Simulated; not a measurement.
Cu Kα1 powder pattern (kinematic, no thermal factors).
```json
{"2θ (°)": "26.65", "relative intensity": "17"}
{"2θ (°)": "30.99", "relative intensity": "62"}
{"2θ (°)": "41.32", "relative intensity": "100"}
{"2θ (°)": "54.91", "relative intensity": "9"}
{"2θ (°)": "55.12", "relative intensity": "25"}
{"2θ (°)": "62.25", "relative intensity": "10"}
{"2θ (°)": "64.39", "relative intensity": "14"}
{"2θ (°)": "64.59", "relative intensity": "7"}
{"2θ (°)": "71.16", "relative intensity": "19"}
{"2θ (°)": "81.56", "relative intensity": "16"}
{"2θ (°)": "89.77", "relative intensity": "6"}
{"2θ (°)": "89.94", "relative intensity": "6"}
```

The pattern is computed from a structure relaxed with DFT PBE, scalar-relativistic, plane waves, PAW. No spin polarisation. Its elements are Nb, P.

Question: Give the structure.

Answer: NbP.
Space group P-6m2 (No. 187). a = 3.330 Å, b = 3.330 Å, c = 3.342 Å, α = 90.00°, β = 90.00°, γ = 120.00°
| atom | site | symmetry | x | y | z |
| --- | --- | --- | --- | --- | --- |
| Nb | 1b | -6m2 | 0.0000 | 0.0000 | 0.5000 |
| P | 1e | -6m2 | 0.6667 | 0.3333 | 0.0000 |

A pattern alone doesn't exclude other cells with like lines; this is the one computed.

The cell was found from a structure generator's guess, not taken from experiment.

Wall times with 2 atoms in the input, where recorded: PBE single point, 81 s; PBE cell relaxation, 2.6 min. They ran on one thread of Arm Neoverse N1. Launch command: `dft run input.yaml --threads 1 --pin off --max-ram 2560MiB --backend cpu --events-out ev --progress --plain --runs-dir out`. Each time covers all that its run computed. The hosts were shared, so the times are rough. The program was a development build.
